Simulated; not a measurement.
# Gd2SO2 (Ce2O2S type): which electronic and magnetic state is lowest

One table from this session's results is given with a row withheld; the runs are named, their logs left out.

Computed with an electronic-structure code (DFT r²SCAN, scalar-relativistic, plane waves, PAW, unless a step's input says otherwise).

2 further runs of the same task are left out: 1 that didn't finish, 1 set aside as unsound or not needed.

**Starting point**

It takes space group P-3m1 (No. 164, trigonal). The conventional cell has a = 3.854 Å, b = 3.854 Å, c = 6.670 Å, α = 90.00°, β = 90.00°, γ = 120.00°. Gd (site symmetry 3m) has 4 O at 2.30 to 2.32 Å and 3 S at 2.91 Å as nearest neighbours. Around O (site symmetry 3m) lie 4 Gd at 2.30 to 2.32 Å. S (site symmetry -3m) has 6 Gd at 2.91 Å as nearest neighbours.

As a file:

```
CELL_PARAMETERS angstrom
3.85378 0.00000 0.00000
-1.92689 3.33747 0.00000
0.00000 0.00000 6.67011
ATOMIC_POSITIONS crystal
Gd 0.33333 0.66667 0.28166
Gd 0.66667 0.33333 0.71834
O 0.33333 0.66667 0.62874
O 0.66667 0.33333 0.37126
S 0.00000 0.00000 0.00000
```

This cell comes from an earlier session at r²SCAN: 17.158 Å³/atom at -0.01 GPa, on a 8×8×4 mesh, gap on the mesh 2.97 eV, moments in the atoms' spheres Gd 6.86 μB.

The first run:

The input, input.yaml:

```yaml
crystal:
  lattice:
    - [3.8537782934, 0.0, 0.0]
    - [-1.9268891467, 3.3374699026, 0.0]
    - [0.0, 0.0, 6.6701099101]
  atoms:
    - { symbol: Gd, position: [0.3333333333, 0.6666666667, 0.2816575355] }
    - { symbol: Gd, position: [0.6666666667, 0.3333333333, 0.7183424645] }
    - { symbol: O, position: [0.3333333333, 0.6666666667, 0.62874318] }
    - { symbol: O, position: [0.6666666667, 0.3333333333, 0.37125682] }
    - { symbol: S, position: [0.0, 0.0, 0.0] }
basis:
  ecutwfc: 500
  ecutrho_ratio: 4
kpoints:
  mp_grid: { grid: [8, 8, 4] }
hamiltonian:
  xc: r2scan
scf:
  occupations: { method: gaussian, width: 0.05 }
output:
  forces: true
  stress: true
  eigenvalues: true
```

Command:

```console
> dft run input.yaml --threads 4 --pin off --max-ram 8192MiB --backend cpu --events-out ev --progress --plain --runs-dir out
```

Among the steps run: No spin polarisation; Antiferromagnetic in the cell, signs +-; Small parallel starting moments.

One of the session's tables, all rows but one given; the rest of the session is left out.

It belongs to the step «The magnetic starts side by side». 

| start | from the base state (meV/atom) | pressure (GPa) |
| --- | --- | --- |
| ferromagnetic | 0.0 | -0.01 |
| no spin polarisation | 3529.2 | -2.00 |
| antiferromagnetic in the cell, signs +- | ? | ? |
| small parallel starting moments | 0.0 | -0.01 |

Estimate the missing values for antiferromagnetic in the cell, signs +-.

As computed: from the base state (meV/atom): -1.9; pressure (GPa): -0.08. In the column «from the base state (meV/atom)» it is the lowest.

Limits of these values: Only a few orders and starts were tried, so a lower state isn't excluded. Warnings in the runs' records: look outside group, stability check not made, given moment on shells.

Wall-clock times with 5 atoms in the input, where recorded: r2SCAN single point (3 runs), 21 to 53 s each; r2SCAN fixed-volume relaxation, 55 s. They ran on 4 threads of Arm Neoverse V1. Each time covers all that its run computed. The hosts were shared, so the times are rough. The program was a development build.
